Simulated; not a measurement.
All numbers below come from DFT PBE, scalar-relativistic, plane waves, PAW. Settings: cutoff 420 eV, Γ-centred meshes spaced at most about 0.3 Å⁻¹, and about 0.25 Å⁻¹ or finer for metals (2π included), Gaussian smearing. No spin polarisation.

All energies are static (0 K, no zero-point motion).

Compare these two cells of La₃Y₂F, each relaxed at this level.

1.

```
CELL_PARAMETERS angstrom
6.55585 0.00000 0.00000
-3.27793 5.67754 0.00000
0.00000 0.00000 6.04116
ATOMIC_POSITIONS crystal
La 0.00000 0.50000 0.00000
La 0.50000 0.50000 0.00000
La 0.50000 0.00000 0.00000
Y 0.66667 0.33333 0.50000
Y 0.33333 0.66667 0.50000
F 0.00000 0.00000 0.50000
```

2.

```
CELL_PARAMETERS angstrom
4.82487 0.00000 0.00000
-2.41243 4.17846 0.00000
0.00000 0.00000 12.30842
ATOMIC_POSITIONS crystal
La 0.00000 0.00000 0.29552
La 0.00000 0.00000 0.70448
La 0.00000 0.00000 0.00000
Y 0.33333 0.66667 0.50000
Y 0.66667 0.33333 0.50000
F 0.00000 0.00000 0.50000
```

Problem. Which is lower in energy, and by how much?

Solution. Cell 2 is lower, by 80 meV/atom. Cell 1 has space group P6/mmm (No. 191), 37.5 Å³/atom and no gap on its mesh; cell 2 has space group P6/mmm (No. 191), 41.4 Å³/atom and no gap. Counting La or Y atoms around F (for each partner element, those within 1.25 times its shortest distance or 1.15 times the sum of covalent radii, where it is the nearest in units of that sum or under 1.3; a plus sign parts groups by distance over the sum of covalent radii; the shortest distance is added where it exceeds 1.18 times the sum of covalent radii), cell 1 has F 6 from 3.8 Å and cell 2 has F 2+6. The lower one is the more open, so pressure narrows the difference. Even the lower one lies +0.29 eV/atom against the reference forms of the elements (uncorrected), so neither is stable at this level. Both come from invented guesses. The lowest form computed isn't among them: it has space group P4/mmm (No. 123), 30.1 Å³/atom and lies 0.86 eV/atom below the best shown.

Cells relaxed within their symmetry can be saddle points. Some structure types and database cells were kept out of the candidates from the start, so a known form may be missing.
